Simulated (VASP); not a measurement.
# KCl (Fm-3m) in VASP: notebook

Runs on KCl. Level: r2SCAN. Tasks: single point.

All numbers are computed with VASP 6.6.1; they aren't measurements. Logs are shortened: lines on timing, memory, paths and dates and some standing lists are left out, and cuts for length are marked.

**Measured values to compare with.**

From a printed reference work, monograph, for a bulk crystal of KCl: band gap 8.68 eV.

The runs below are set against these values where they give the same quantity.

### Step 1. The cell of the first run

It takes space group Fm-3m (No. 225, cubic). Conventional cell: a = 6.381 Å, b = 6.381 Å, c = 6.381 Å, α = 90.00°, β = 90.00°, γ = 90.00°. K (site symmetry m-3m) has 6 Cl at 3.19 Å within 4.2 Å. Cl (site symmetry m-3m) has 6 K at 3.19 Å within 4.2 Å.

### Step 2. Single point, r2SCAN

Contents of POSCAR:

```
KCl
1.0
    0.0000000000      3.1906643355      3.1906643355
    3.1906643355      0.0000000000      3.1906643355
    3.1906643355      3.1906643355      0.0000000000
K Cl
1 1
Direct
    0.0000000000      0.0000000000      0.0000000000
    0.5000000000      0.5000000000      0.5000000000
```

Contents of INCAR.step1:

```
SYSTEM = KCl
ALGO     = Normal         ! electronic algorithm
EDIFF    = 1E-5           ! SCF threshold, eV
ENCUT    = 550            ! plane-wave cutoff, eV
GGA      = PE             ! functional
GGA_COMPAT= .FALSE.      
ISMEAR   = 0              ! smearing method
LASPH    = .TRUE.         ! aspherical terms in the spheres
LCHARG   = .FALSE.        ! write CHGCAR
LREAL    = .FALSE.        ! projectors in reciprocal space
LWAVE    = .TRUE.         ! write WAVECAR
NBANDS   = 15             ! bands
NELM     = 120            ! most SCF steps
PREC     = Accurate       ! precision mode
SIGMA    = 0.05           ! smearing width, eV
```

Contents of INCAR.step2:

```
SYSTEM = KCl
ALGO     = Normal         ! electronic algorithm
EDIFF    = 1E-6           ! SCF threshold, eV
ENCUT    = 550            ! plane-wave cutoff, eV
GGA_COMPAT= .FALSE.      
ISIF     = 2              ! what is computed and relaxed
ISMEAR   = 0              ! smearing method
ISTART   = 1            
LASPH    = .TRUE.         ! aspherical terms in the spheres
LCHARG   = .FALSE.        ! write CHGCAR
LMIXTAU  = .TRUE.       
LREAL    = .FALSE.        ! projectors in reciprocal space
LWAVE    = .FALSE.        ! write WAVECAR
METAGGA  = R2SCAN         ! meta-GGA
NBANDS   = 15             ! bands
NELM     = 120            ! most SCF steps
PREC     = Accurate       ! precision mode
SIGMA    = 0.05           ! smearing width, eV
```

Contents of KPOINTS:

```
k-points
0
G
  6 6 6
  0 0 0
```

Potentials or basis: VASP PAW PBE potentials, release 64 (K_sv, Cl).

The run is started by

```bash
$ cat potpaw_PBE.64/K_sv/POTCAR potpaw_PBE.64/Cl/POTCAR > POTCAR
$ cp INCAR.step1 INCAR
$ mpirun -np 1 vasp_std > vasp.out
$ cp INCAR.step2 INCAR
$ mpirun -np 1 vasp_std > vasp.out
```

OUTCAR:

```text
SYSTEM = KCl
   EDIFF = 1E-6
   ENCUT = 550
   ISIF = 2
   ISMEAR = 0
   ISTART = 1
   LASPH = .TRUE.
   LREAL = .FALSE.
   METAGGA = R2SCAN
   NELM = 120
   PREC = Accurate

 ion  position               nearest neighbor table
   1  0.000  0.000  0.000-   2 3.19   2 3.19   2 3.19   2 3.19   2 3.19   2 3.19
   2  0.500  0.500  0.500-   1 3.19   1 3.19   1 3.19   1 3.19   1 3.19   1 3.19

  LATTYP: Found a face centered cubic cell.
 ALAT       =     6.3813286710

  Lattice vectors:

 A1 = (   0.0000000000,   3.1906643355,   3.1906643355)
 A2 = (   3.1906643355,   0.0000000000,   3.1906643355)
 A3 = (   3.1906643355,   3.1906643355,   0.0000000000)

Analysis of symmetry for initial positions (statically):
=====================================================================
 Subroutine PRICEL returns:
 Original cell was already a primitive cell.

 Routine SETGRP: Setting up the symmetry group for a
 face centered cubic supercell.

 Subroutine GETGRP returns: Found 48 space group operations
 (whereof 48 operations were pure point group operations)
 out of a pool of 48 trial point group operations.

The static configuration has the point symmetry O_h .

Analysis of symmetry for dynamics (positions and initial velocities):
=====================================================================
 Subroutine PRICEL returns:
 Original cell was already a primitive cell.

 Routine SETGRP: Setting up the symmetry group for a
 face centered cubic supercell.

 Subroutine GETGRP returns: Found 48 space group operations
 (whereof 48 operations were pure point group operations)
 out of a pool of 48 trial point group operations.

The dynamic configuration has the point symmetry O_h .

 Subroutine INISYM returns: Found 48 space group operations
 (whereof 48 operations are pure point group operations),
 and found     1 'primitive' translations

----------------------------------------------------------------------------------------

                                     Primitive cell

  volume of cell :      64.9641

  direct lattice vectors                    reciprocal lattice vectors
     0.000000000  3.190664336  3.190664336    -0.156707177  0.156707177  0.156707177
     3.190664336  0.000000000  3.190664336     0.156707177 -0.156707177  0.156707177
     3.190664336  3.190664336  0.000000000     0.156707177  0.156707177 -0.156707177

  length of vectors
     4.512280776  4.512280776  4.512280776     0.271424792  0.271424792  0.271424792

  position of ions in fractional coordinates (direct lattice)
     0.000000000  0.000000000  0.000000000
     0.500000000  0.500000000  0.500000000

  ion indices of the primitive-cell ions
   primitive index   ion index
                 1           1
                 2           2

----------------------------------------------------------------------------------------

 KPOINTS: k-points

Automatic generation of k-mesh.
 Grid dimensions read from file:
 generate k-points for:    6    6    6

 Generating k-lattice:

  Cartesian coordinates                     Fractional coordinates (reciprocal lattice)
    -0.026117863  0.026117863  0.026117863     0.166666667  0.000000000  0.000000000
     0.026117863 -0.026117863  0.026117863     0.000000000  0.166666667  0.000000000
     0.026117863  0.026117863 -0.026117863     0.000000000  0.000000000  0.166666667

  Length of vectors
     0.045237465  0.045237465  0.045237465

  Shift w.r.t. Gamma in fractional coordinates (k-lattice)
     0.000000000  0.000000000  0.000000000

 Subroutine IBZKPT returns following result:
 ===========================================

 Found     16 irreducible k-points:

 Following reciprocal coordinates:
            Coordinates               Weight
  0.000000  0.000000  0.000000      1.000000
  0.166667  0.000000  0.000000      8.000000
  0.333333  0.000000  0.000000      8.000000
  0.500000  0.000000  0.000000      4.000000
  0.166667  0.166667  0.000000      6.000000
  0.333333  0.166667  0.000000     24.000000
[... 8 lines left out ...]
 -0.333333  0.333333  0.166667     24.000000
 -0.333333  0.500000  0.166667     12.000000
   k-points           NKPTS =     16   k-points in BZ     NKDIM =     16   number of bands    NBANDS=     15
   number of dos      NEDOS =    301   number of ions     NIONS =      2
   total plane-waves  NPLWV =  46656
   dimension x,y,z NGX =    36 NGY =   36 NGZ =   36
   dimension x,y,z NGXF=    72 NGYF=   72 NGZF=   72
   ions per type =               1   1
   NGX,Y,Z   is equivalent  to a cutoff of  13.26, 13.26, 13.26 a.u.
   NGXF,Y,Z  is equivalent  to a cutoff of  26.53, 26.53, 26.53 a.u.
 SYSTEM =  KCl
   PREC   = accura    normal or accurate (medium, high low for compatibility)
   ISTART =      1    job   : 0-new  1-cont  2-samecut
   ICHARG =      0    charge: 1-file 2-atom 10-const
   ISPIN  =      1    spin polarized calculation?
   LNONCOLLINEAR =      F non collinear calculations
   LSORBIT =      F    spin-orbit coupling
   LASPH  =      T    aspherical Exc in radial PAW
   ENCUT  =  550.0 eV  40.42 Ry    6.36 a.u.   8.63  8.63  8.63*2*pi/ulx,y,z
   NELM   =    120;   NELMIN=  2; NELMDL=  0     # of ELM steps
   EDIFF  = 0.1E-05   stopping-criterion for ELM
   LREAL  =      F    real-space projection
[... 7 lines left out ...]
   TEBEG  =    0.0;   TEEND  =   0.0 temperature during run
   PSTRESS=    0.0 pullay stress
   NELECT =      16.0000    total number of electrons
   NUPDOWN=      -1.0000    fix difference up-down
   EMIN   =  10.00;   EMAX   =-10.00  energy-range for DOS
   EFERMI =   0.00;   METHOD = LEGACY
   ISMEAR =     0;   SIGMA  =   0.05  broadening in eV -4-tet -1-fermi 0-gaus
   EFERMI_NEDOS =   21; number of points for ismear=-14 and -15
   IALGO  =     38    algorithm
   IMIX   =      4    mixing-type and parameters
     AMIX     =   0.40;   BMIX     =  1.00
     AMIX_MAG =   1.60;   BMIX_MAG =  1.00
  volume/ion in A,a.u.               =      32.48       219.20
  Fermi-wavevector in a.u.,A,eV,Ry     =   1.026180  1.939200 14.327563  1.053046
  Thomas-Fermi vector in A             =   2.160060
   LORBIT       =      0    0 simple, 1 ext, 2 COOP (PROOUT), +10 PAW based schemes
   METAGGA = R2SCAN    functional components
   LHFCALC =     F    Hartree Fock is set to
   AEXX    =    0.0000 exact exchange contribution
   IVDW    =     0    specifies the selected vdW correction
   LEPSILON=     F    determine dielectric tensor
   LRPA    =     F    only Hartree local field effects (RPA)
 non-spin polarized calculation
 Gauss-broadening in eV      SIGMA  =   0.05
  energy-cutoff  :      550.00
  volume of cell :       64.96
 maximum number of plane-waves:      1932
 NGX is ok and might be reduce to    36

 number of electron      15.9999998 magnetization

 Free energy of the ion-electron system (eV)
  ---------------------------------------------------
  ext. energy  EPLUGINS =         0.00000000
  ---------------------------------------------------
  free energy    TOTEN  =       -16.50135646 eV

  energy without entropy =      -16.50135646  energy(sigma->0) =      -16.50135646

 E-fermi :  -2.1068     XC(G=0):  -7.7670

 val. band max:       -2.4237091000   @ k =   0.0000   0.0000   0.0000
 cond. band min:       3.2613864777   @ k =   0.0000   0.0000   0.0000
 fundamental gap:      5.6850955777
 Fermi energy:        -2.1067685230

 k-point     1 :       0.0000    0.0000    0.0000
  band No.  band energies     occupation
      1     -30.7977      2.00000
      2     -15.0474      2.00000
      3     -13.4878      2.00000
      4     -13.4878      2.00000
      5     -13.4878      2.00000
      6      -2.4237      2.00000
      7      -2.4237      2.00000
      8      -2.4237      2.00000
      9       3.2614      0.00000
     10       6.5894      0.00000
     11       6.5894      0.00000
     12       6.5894      0.00000
     13       7.6079      0.00000
     14       7.6079      0.00000
     15      10.7871      0.00000

 k-point     2 :       0.1667    0.0000    0.0000
  band No.  band energies     occupation
      1     -30.7956      2.00000
      2     -15.0870      2.00000
      3     -13.4897      2.00000
      4     -13.4897      2.00000
      5     -13.4352      2.00000
      6      -2.7084      2.00000
      7      -2.4994      2.00000
      8      -2.4994      2.00000
      9       3.8724      0.00000
     10       6.3599      0.00000
     11       6.9338      0.00000
     12       6.9338      0.00000
     13       7.9666      0.00000
     14       7.9666      0.00000
     15      11.7742      0.00000

 k-point     3 :       0.3333    0.0000    0.0000
  band No.  band energies     occupation
      1     -30.7914      2.00000
      2     -15.1596      2.00000
      3     -13.4934      2.00000
      4     -13.4934      2.00000
      5     -13.3360      2.00000
      6      -3.1879      2.00000
      7      -2.6438      2.00000
      8      -2.6438      2.00000
      9       5.0698      0.00000
     10       6.3469      0.00000
     11       7.8708      0.00000
     12       7.8708      0.00000
     13       8.8743      0.00000
     14       8.8743      0.00000
     15      11.0655      0.00000
[... 199 lines left out ...]
 k-point    15 :      -0.3333    0.3333    0.1667
  band No.  band energies     occupation
      1     -30.7875      2.00000
      2     -15.0768      2.00000
      3     -13.5509      2.00000
      4     -13.5360      2.00000
      5     -13.3948      2.00000
      6      -3.0882      2.00000
      7      -2.8403      2.00000
      8      -2.7502      2.00000
      9       6.0007      0.00000
     10       6.2526      0.00000
     11       8.0425      0.00000
     12       8.2552      0.00000
     13       9.4251      0.00000
     14      10.0695      0.00000
     15      10.1735      0.00000

 k-point    16 :      -0.3333    0.5000    0.1667
  band No.  band energies     occupation
      1     -30.7869      2.00000
      2     -15.0146      2.00000
      3     -13.5869      2.00000
      4     -13.5515      2.00000
      5     -13.4442      2.00000
      6      -2.9770      2.00000
      7      -2.8110      2.00000
      8      -2.7689      2.00000
      9       5.3439      0.00000
     10       6.9575      0.00000
     11       7.3388      0.00000
     12       8.4712      0.00000
     13       9.2843      0.00000
     14       9.9407      0.00000
     15      10.4603      0.00000

------------------------ aborting loop because EDIFF is reached ----------------------------------------

  FORCE on cell =-STRESS in cart. coord.  units (eV):
  Direction    XX          YY          ZZ          XY          YZ          ZX
  --------------------------------------------------------------------------------------
  -------------------------------------------------------------------------------------
  Total       -0.2984555     -0.2984555     -0.2984555      0.0000000     -0.0000000     -0.0000000
  in kB       -7.3606601     -7.3606601     -7.3606601      0.0000000     -0.0000000     -0.0000000
  external PRESSURE =      -7.3606601 kB  Pullay stress =       0.0000000 kB

 VOLUME and BASIS-vectors are now :
 -----------------------------------------------------------------------------
  energy-cutoff  :      550.00
  volume of cell :       64.96
      direct lattice vectors                 reciprocal lattice vectors
     0.000000000  3.190664336  3.190664336    -0.156707177  0.156707177  0.156707177
     3.190664336  0.000000000  3.190664336     0.156707177 -0.156707177  0.156707177
     3.190664336  3.190664336  0.000000000     0.156707177  0.156707177 -0.156707177

 POSITION                                       TOTAL-FORCE (eV/Angst)
 -----------------------------------------------------------------------------------
      0.00000      0.00000      0.00000         0.000000      0.000000      0.000000
      3.19066      3.19066      3.19066        -0.000000     -0.000000     -0.000000
 -----------------------------------------------------------------------------------
    total drift:                                0.000000      0.000000      0.000000

  FREE ENERGIE OF THE ION-ELECTRON SYSTEM (eV)
  ---------------------------------------------------
  free  energy   TOTEN  =       -16.5013564632 eV

  energy  without entropy=      -16.5013564632  energy(sigma->0) =      -16.50135646
```

Wall time 76 s (1 thread of Intel Xeon 8481C, shared host); peak memory 0.22 GiB.

What came out:

* Free energy: -16.5014 eV
* Pressure: -0.7 GPa
* Band gap on the k mesh: 5.69 eV

Caveat: the PAW data sets were made with another functional, which shifts forces and pressure a little.

### Step 3. Single point, r2SCAN (32.33 Å³/atom)

This run uses another cell than the first one, of 32.33 Å³/atom.

Contents of POSCAR:

```
KCl
1.0
    0.0000000000      3.1855398139      3.1855398139
    3.1855398139      0.0000000000      3.1855398139
    3.1855398139      3.1855398139      0.0000000000
K Cl
1 1
Direct
    0.0000000000      0.0000000000      0.0000000000
    0.5000000000      0.5000000000      0.5000000000
```

Contents of INCAR.step1:

```
SYSTEM = KCl
  PREC = Accurate
  ENCUT = 550
  ISMEAR = 0
  SIGMA = 0.05
  LREAL = .FALSE.
  LASPH = .TRUE.
  NELM = 120
  NBANDS = 15
  GGA = PE
  ALGO = Normal
  EDIFF = 1E-5
  LWAVE = .TRUE.
  LCHARG = .FALSE.
  GGA_COMPAT = .FALSE.
```

Contents of INCAR.step2:

```
SYSTEM = KCl
  PREC = Accurate
  ENCUT = 550
  EDIFF = 1E-6
  ISMEAR = 0
  SIGMA = 0.05
  LREAL = .FALSE.
  LASPH = .TRUE.
  NELM = 120
  ALGO = Normal
  ISIF = 2
  LWAVE = .FALSE.
  LCHARG = .TRUE.
  METAGGA = R2SCAN
  LMIXTAU = .TRUE.
  LELF = .TRUE.
  LVHAR = .TRUE.
  NBANDS = 15
  ISTART = 1
  GGA_COMPAT = .FALSE.
```

Contents of KPOINTS:

```
regular mesh
0
G
  6 6 6
  0 0 0
```

Potentials or basis: VASP PAW PBE potentials, release 64 (K_sv, Cl).

The run is started by

```bash
$ cat potpaw_PBE.64/K_sv/POTCAR potpaw_PBE.64/Cl/POTCAR > POTCAR
$ cp INCAR.step1 INCAR
$ mpirun -np 1 vasp_std > vasp.out
$ cp INCAR.step2 INCAR
$ mpirun -np 1 vasp_std > vasp.out
```

It took 92 s on 1 thread of Intel Xeon 8481C, shared host; peak memory 0.22 GiB.

It converged, with:

* Free energy: -16.5027 eV
* Pressure: -0.7 GPa
* Band gap on the k mesh: 5.70 eV

Levels at points of the mesh, in eV from the valence-band top:
```tsv
k point	band 5	band 6	band 7	band 8	band 9	band 10	band 11	band 12
(0.00, 0.00, 0.00)	-11.05	0.00	0.00	0.00	5.70	9.02	9.02	9.02
(0.50, 0.00, 0.00)	-10.85	-0.98	-0.29	-0.29	8.02	9.09	11.20	11.20
(0.50, 0.50, 0.00)	-11.10	-0.64	-0.22	-0.22	7.06	9.04	10.47	11.04
```

Caveat: the PAW data sets were made with another functional, which shifts forces and pressure a little.

### Step 4. Against experiment

Step 2. Measured gap of KCl: 8.68 eV (a printed reference work, monograph). This calculation gives 5.69 eV (-2.99 eV). The value is that of r2SCAN, without temperature or zero-point motion.

Step 3. Against the measured gap of KCl, 8.68 eV (a printed reference work, monograph), the calculated 5.70 eV is off by -2.98 eV. The value is that of r2SCAN, without temperature or zero-point motion.
